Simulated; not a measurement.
Be started in the widest void in zincblende AlN, 65 atoms, charge +2

Computed with DFT, PBEsol, PAW, plane waves.

Command:

```sh
dft run in.yaml --threads 7 --pin off --max-ram 13300MiB --runs-dir r --events-out ev --progress --plain
```

The input less its lattice and atoms:

```yaml
crystal:
  symmetry: { detect: false }
kpoints:
  mp_grid: { grid: [1, 1, 1], shift: [0.25, 0.25, 0.25] }
hamiltonian:
  xc: pbesol
total_charge: 2
scf:
  occupations: { method: fermi_dirac, width: 0.01 }
relax:
  f_tol: 0.03
  max_steps: 80
  escape_saddle: false
  adjacent_minimum: "off"
output:
  forces: true
  eigenvalues: true
  populations: true
  charged_corrections: { epsilon: 8.5 }
```

Start:

```xyz
65
Lattice="8.7554 0.0000 0.0000 0.0000 8.7554 0.0000 0.0000 0.0000 8.7554" Properties=species:S:1:pos:R:3 pbc="T T T"
Al    0.0377    8.7478    8.7420
Al    8.7487    0.0060    4.3886
Al    0.0268    4.3989    0.0096
Al    0.0029    4.4188    4.3833
Al    4.3473    0.0268    0.0020
Al    4.3814    0.0191    4.4090
Al    4.4028    4.3719    8.7263
Al    4.3773    4.3822    4.3755
Al    2.1547    2.2161    8.7387
Al    2.1870    2.1712    4.3700
Al    2.2046    6.5523    0.0426
Al    2.1560    6.5710    4.3592
Al    6.5992    2.2072    0.0109
Al    6.6142    2.2059    4.3538
Al    6.5610    6.5865    8.7524
Al    6.6090    6.5756    4.3748
Al    2.1768    0.0355    2.1782
Al    2.2081    8.7410    6.5484
Al    2.2116    4.3321    2.1771
Al    2.2037    4.4113    6.5317
Al    6.5695    0.0078    2.1941
Al    6.5221    8.7503    6.5638
Al    6.5870    4.4048    2.1670
Al    6.6002    4.3649    6.5375
Al    0.0303    2.1904    2.2129
Al    8.7425    2.2113    6.5597
Al    8.7437    6.5586    2.1623
Al    8.7357    6.5755    6.5694
Al    4.3487    2.2276    2.1743
Al    4.4013    2.1950    6.5777
Al    4.3741    6.5574    2.2123
Al    4.4057    6.6053    6.5441
N     1.1078    1.0893    1.1060
N     1.0941    1.0718    5.4831
N     1.0743    5.4221    1.1014
N     1.0748    5.4740    5.4614
N     5.4825    1.0919    1.1172
N     5.4607    1.0985    5.5117
N     5.4945    5.4242    1.0896
N     5.4979    5.4731    5.4652
N     3.2611    3.2709    1.0998
N     3.2551    3.2768    5.4100
N     3.3133    7.6520    1.0556
N     3.3059    7.6293    5.4594
N     7.6754    3.2829    1.0961
N     7.6630    3.2970    5.4649
N     7.6692    7.6209    1.1259
N     7.6874    7.6738    5.4676
N     3.2505    1.0846    3.2866
N     3.2716    1.0958    7.6738
N     3.3037    5.4797    3.2855
N     3.2837    5.4647    7.6883
N     7.6454    1.0988    3.2406
N     7.6652    1.0695    7.6624
N     7.6632    5.4623    3.2525
N     7.6408    5.4589    7.6890
N     1.0838    3.2418    3.2771
N     1.1103    3.2723    7.6451
N     1.0861    7.6479    3.3083
N     1.0851    7.6560    7.6277
N     5.4453    3.3104    3.2935
N     5.4906    3.2814    7.6818
N     5.4665    7.6519    3.2915
N     5.4941    7.6679    7.6865
Be    3.2738    3.2841    3.2821
```

Steps:

```tsv
step	energy less the first (eV)	largest force component (eV/Å)
start	0.000	5.303
1	-3.938	2.667
2	-5.210	0.242
3	-5.236	0.052
4	-5.236	0.052
5	-5.236	0.049
6	-5.237	0.025
7	-5.237	0.025
```

A structure on the way, about -3.94 eV from the start:

```xyz
65
Lattice="8.7554 0.0000 0.0000 0.0000 8.7554 0.0000 0.0000 0.0000 8.7554" Properties=species:S:1:pos:R:3 pbc="T T T"
Al    0.0152    0.0047    8.7448
Al    8.7452    8.7326    4.3840
Al    0.0001    4.3953    8.7540
Al    0.0109    4.3979    4.3828
Al    4.3569    8.7483    8.7468
Al    4.3804    0.0112    4.3870
Al    4.4039    4.3839    8.7364
Al    4.4564    4.4545    4.4460
Al    2.1681    2.1973    8.7441
Al    2.1252    2.1124    4.4468
Al    2.2139    6.5685    0.0009
Al    2.1724    6.5690    4.3675
Al    6.5942    2.2096    8.7532
Al    6.5847    2.1950    4.3662
Al    6.5645    6.5776    8.7481
Al    6.5941    6.5806    4.3656
Al    2.1833    0.0373    2.1828
Al    2.1911    8.7361    6.5776
Al    2.1448    4.4154    2.1053
Al    2.1917    4.3905    6.5402
Al    6.5837    0.0027    2.1919
Al    6.5475    0.0036    6.5664
Al    6.5683    4.4022    2.1703
Al    6.6030    4.3663    6.5679
Al    0.0237    2.1928    2.2048
Al    8.7407    2.2025    6.5788
Al    8.7293    6.5745    2.1748
Al    8.7546    6.5792    6.5629
Al    4.4323    2.1513    2.1052
Al    4.3976    2.1793    6.5596
Al    4.3739    6.5567    2.2053
Al    4.3877    6.6029    6.5649
N     1.1066    1.0955    1.1082
N     1.0530    1.0391    5.5166
N     1.0494    5.4903    1.0533
N     1.0937    5.4621    5.4546
N     5.5155    1.0517    1.0642
N     5.4600    1.0883    5.4851
N     5.4767    5.4447    1.0992
N     5.5332    5.5137    5.5209
N     3.2711    3.2720    1.1498
N     3.2715    3.2878    5.3668
N     3.2941    7.6531    1.0836
N     3.2966    7.6505    5.4643
N     7.6657    3.2843    1.1089
N     7.6601    3.2859    5.4628
N     7.6659    7.6381    1.1096
N     7.6709    7.6596    5.4659
N     3.2620    1.1542    3.2849
N     3.2852    1.0976    7.6687
N     3.3012    5.4188    3.2862
N     3.2837    5.4442    7.6679
N     7.6543    1.1077    3.2684
N     7.6615    1.0901    7.6658
N     7.6627    5.4481    3.2707
N     7.6597    5.4746    7.6686
N     1.1537    3.2509    3.2716
N     1.1119    3.2734    7.6601
N     1.1104    7.6489    3.2929
N     1.0806    7.6590    7.6533
N     5.3936    3.2992    3.2951
N     5.4639    3.2765    7.6679
N     5.4611    7.6591    3.2791
N     5.4960    7.6634    7.6677
Be    3.2834    3.2881    3.2867
```

End:

```xyz
65
Lattice="8.7554 0.0000 0.0000 0.0000 8.7554 0.0000 0.0000 0.0000 8.7554" Properties=species:S:1:pos:R:3 pbc="T T T"
Al    8.7543    8.7511    8.7496
Al    8.7310    8.7286    4.3754
Al    8.7320    4.3774    8.7274
Al    0.0160    4.3834    4.3815
Al    4.3801    8.7282    8.7260
Al    4.3861    0.0143    4.3814
Al    4.3863    4.3834    0.0117
Al    4.5118    4.5113    4.5076
Al    2.1834    2.1808    0.0106
Al    2.0603    2.0595    4.4995
Al    2.1895    6.5906    8.7272
Al    2.1850    6.5514    4.3814
Al    6.5944    2.1866    8.7260
Al    6.5530    2.1823    4.3812
Al    6.5712    6.5680    8.7509
Al    6.5961    6.5937    4.3765
Al    2.1834    0.0131    2.1785
Al    2.1891    8.7285    6.5897
Al    2.0639    4.4997    2.0601
Al    2.1849    4.3833    6.5483
Al    6.5945    8.7281    2.1846
Al    6.5711    8.7524    6.5662
Al    6.5529    4.3833    2.1800
Al    6.5962    4.3787    6.5917
Al    0.0148    2.1808    2.1787
Al    8.7311    2.1868    6.5895
Al    8.7320    6.5906    2.1850
Al    8.7554    6.5681    6.5662
Al    4.5052    2.0582    2.0548
Al    4.3860    2.1824    6.5485
Al    4.3859    6.5513    2.1802
Al    4.3813    6.5936    6.5916
N     1.0963    1.0940    1.0916
N     1.0328    1.0303    5.5351
N     1.0348    5.5353    1.0302
N     1.0976    5.4735    5.4710
N     5.5406    1.0295    1.0272
N     5.4761    1.0950    5.4714
N     5.4759    5.4737    1.0928
N     5.5444    5.5419    5.5397
N     3.2877    3.2832    1.2096
N     3.2869    3.2843    5.3506
N     3.2872    7.6621    1.1074
N     3.2875    7.6623    5.4568
N     7.6638    3.2844    1.1076
N     7.6640    3.2848    5.4566
N     7.6648    7.6609    1.0896
N     7.6654    7.6626    5.4753
N     3.2871    1.2133    3.2817
N     3.2872    1.1100    7.6594
N     3.2877    5.3561    3.2830
N     3.2876    5.4583    7.6595
N     7.6639    1.1099    3.2823
N     7.6646    1.0911    7.6594
N     7.6639    5.4584    3.2827
N     7.6659    5.4773    7.6611
N     1.2129    3.2834    3.2826
N     1.1127    3.2845    7.6594
N     1.1125    7.6621    3.2825
N     1.0941    7.6611    7.6599
N     5.3549    3.2841    3.2820
N     5.4611    3.2848    7.6595
N     5.4612    7.6622    3.2827
N     5.4806    7.6624    7.6606
Be    3.2973    3.2823    3.2894
```

The run converged.

Time: 30 s of wall time on 7 threads of a Neoverse-V2 processor, on a host shared with other runs; peak host memory 1.2 GiB.

Task: How much energy did the relaxation gain, and which atom moved most?

Result: 5.24 eV in 7 steps, from a start with small random displacements (neighbours that lie too close to an added atom are first pushed off); atom 29 (Al) moved 0.26 Å, the median atom 0.04 Å (drift of the whole cell removed).

The one k point has no symmetry partners, which can distort the end along one axis.
